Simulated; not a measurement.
A single-point calculation of a free-standing 2H monolayer of WSe2 with the program, at the level PBE. The cell was relaxed with r2SCAN and then strained (in-plane biaxial -4.0 %), with the atoms relaxed again with r2SCAN; k points keep the names of the unstrained zone.

input.yaml:
```yaml
crystal:
  lattice:
    - [3.1818453744, 0.0, 0.0]
    - [-1.5909226872, 2.7555589252, 0.0]
    - [0.0, 0.0, 31.2377754424]
  atoms:
    - { symbol: W, position: [0.3333333333, 0.6666666667, 0.2881127056] }
    - { symbol: Se, position: [0.6666666667, 0.3333333333, 0.3428638822] }
    - { symbol: Se, position: [0.6666666667, 0.3333333333, 0.233361529] }
  periodic: [true, true, false]
kpoints:
  mp_grid: { grid: [12, 12, 1] }
  band_path:
    path:
      - [0.0, 0.0, 0.0]
      - [0.5, 0.0, 0.0]
      - [0.3333333333, 0.3333333333, 0.0]
      - [0.174479, 0.174479, 0.0]
    npoints: 1
hamiltonian:
  xc: pbe
scf:
  occupations: { method: fermi_dirac, width: 0.02 }
  n_extra_bands: 4
output:
  forces: true
  stress: true
  eigenvalues: true
```

Run as `dft run input.yaml --threads 2 --pin off --max-ram 18432MiB --backend cpu --events-out ev --progress --plain --runs-dir out`. Wall time 5.7 s on 2 threads of AMD EPYC 7R13 Processor (Zen 3) (shared host), load about 1.4 per core; peak host memory 0.61 GiB.

Main lines of the log:
```
scf.n_extra_bands = 4 over 23 filled bands (N_el = 46.0): the run solves 27 bands
Functional definition: PBE
Crystal: 3 atoms, lattice volume = 273.885 Å³
Basis set: ecut = 420 eV, 5385 PW (Γ)
Symmetry: 12 space group operations
Space group: P-6m2 (ITA 187)
k-points: 19 of 144 (time reversal used)
SCF converged after 7 iterations
Free energy (F): -21324.489538 eV
Fermi energy:    -4.212477 eV
--- Per-component energies (eV) ---
  E_band       = -1652.425696
  E_kinetic    = 693.107770
  E_local      = -137807.477526
  E_nonlocal   = -1190.054976
  E_hartree    = 68389.095594
  E_xc         = -477.873822
  E_vxc        = -438.530504
  E_paw        = -12385.467097
  E_vpaw       = 312.346245
  E_ewald      = 61454.181766
--- Forces (eV/Å), atoms counted from 1 ---
  atom   1  W       0.00000      0.00000      0.00000
  atom   2  Se      0.00000      0.00000      0.38361
  atom   3  Se      0.00000      0.00000    -0.38361
--- 2D stress c σ (N/m, compression-positive) ---
        8.018889       0.000000       0.000000
        0.000000       8.018889       0.000000
        0.000000       0.000000       0.000000
  P = ½ c Tr σ = 8.0189 N/m
--- Band table (eV; the first three rows and the last of 19) ---
  k-point 0: bands = […, -7.5835, -7.0807, -7.0807, -5.8516, -5.8516, -5.7480, -1.6390, -1.6390, -1.5366, -1.5366]
  k-point 1: bands = […, -7.7463, -7.4234, -6.9618, -6.0540, -5.9302, -5.7392, -2.1059, -1.9234, -1.6933, -1.4520]
  k-point 2: bands = […, -8.2526, -8.1790, -6.6352, -6.5224, -6.2900, -5.8098, -2.8937, -2.1762, -2.0359, -1.0526]
  k-point 18: bands = […, -10.4880, -9.5751, -8.7269, -8.5326, -7.5760, -4.9636, -2.8539, -2.3721, -1.2385, 0.5070]
```

The rows of the band table are 0: (0, 0, 0) = Γ, 1: (0, 0.083, 0), 2: (0, 1/6, 0), 18: (1/3, 1/3, 0) = K.

Levels at the listed points, from bands.tsv (eV from the Fermi energy, bands near the gap, counted from 0):
```tsv
# k_distance	band_18	band_19	band_20	band_21	band_22	band_23	band_24	band_25	band_26
# fermi_ev = -4.212477
# [0, 0, 0] at k_distance = 0.000000
# [0.5, 0, 0] at k_distance = 1.140093
# [0.3333333333, 0.3333333333, 0] at k_distance = 1.798326
# [0.174479, 0.174479, 0] at k_distance = 2.425704
# levels_relative_to = fermi_ev
0.000	-2.868	-2.868	-1.639	-1.639	-1.536	2.573	2.573	2.676	2.676
1.140	-5.114	-3.630	-3.223	-1.863	-1.337	2.182	2.195	3.053	3.869
1.798	-5.363	-4.514	-4.320	-3.363	-0.751	1.359	1.840	2.974	4.719
2.426	-4.737	-4.160	-2.805	-2.167	-1.478	0.765	2.001	2.055	3.710
```
In order the rows are Γ, M, K, Γ–K (0.52).

With PBE the valence top lies at K and the conduction bottom at Γ–K (0.52 of the way from Γ), 1.52 eV higher; the smallest vertical gap, at K, is 2.11 eV. The gap is the least over the mesh and the extra points. With the atoms held, the mean in-plane stress is +8.02 N/m (compression positive). The largest force is 0.38 eV/Å.

No spin polarisation and no zero-point or thermal motion.

No spin-orbit coupling is included; it can move band edges with weight on the heavy atoms by tenths of an eV.
